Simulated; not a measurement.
Calculated 17O NMR of the central transition for Si2N2O under strain

Cell: a diffraction structure from the COD, relaxed with PBE at fixed cell and then changed (z stretched by 3 %, ions relaxed).

```
Si N O
1.0
     4.43450   -2.74650    0.00000
     4.43450    2.74650    0.00000
     0.00000    0.00000    4.99447
Si N O
4 4 2
Direct
  0.02770 0.32827 0.27631
  0.97230 0.67173 0.77631
  0.67173 0.97230 0.27631
  0.32827 0.02770 0.77631
  0.09565 0.34243 0.61667
  0.90435 0.65757 0.11667
  0.65757 0.90435 0.61667
  0.34243 0.09565 0.11667
  0.78596 0.21404 0.23003
  0.21404 0.78596 0.73003
```

Atoms are numbered from 1 in the order listed; like atoms form one site, named after its first atom.

The numbers come from a DFT calculation (PBE, plane waves and PAW, scalar-relativistic, 420 eV cutoff, Γ-centred 7×7×6 k-points, Fermi–Dirac smearing 0.02 eV).

17O has I = 5/2 and Q = -25.58 mb (Pyykkö 2018); at 35.2 T its Larmor frequency is ν₀ = 203.3 MHz. Only the quadrupole interaction is simulated: positions count from each site's isotropic chemical shift, and J coupling is left out, as are shift anisotropy and dipolar coupling, which fast spinning averages.

Task: Give C_Q, η, the quadrupolar product P_Q = |C_Q|(1 + η²/3)^½, the second-order isotropic shift and the breadth of the pattern (fast magic-angle spinning) for each O site.

Result: 

```tsv
site	first shell	C_Q (MHz)	η	P_Q (MHz)	δ_QIS (ppm)	breadth (kHz)
O	2 Si at 1.63 Å, angle 150°	-5.67	0.05	5.67	-4.67	2.07
```

δ_QIS = −(ν_Q²/30ν₀²)[I(I+1) − 3/4](1 + η²/3) × 10⁶ ppm with ν_Q = 3|C_Q|/[2I(2I−1)]; it falls as 1/B₀² in ppm, and the breadth as 1/B₀ in kHz.

At O V_zz runs parallel to the line that joins its two neighbours (within 1°).

The relaxation (6 steps) took 22 s of wall time (81 s of CPU time) and 0.63 GiB at its peak, on 4 threads of Intel Xeon Platinum 8488C (Sapphire Rapids) (x86_64; 16 cores open to the job, memory cap 8.0 GiB, no GPU), a shared host with a load of 0.4 a core.
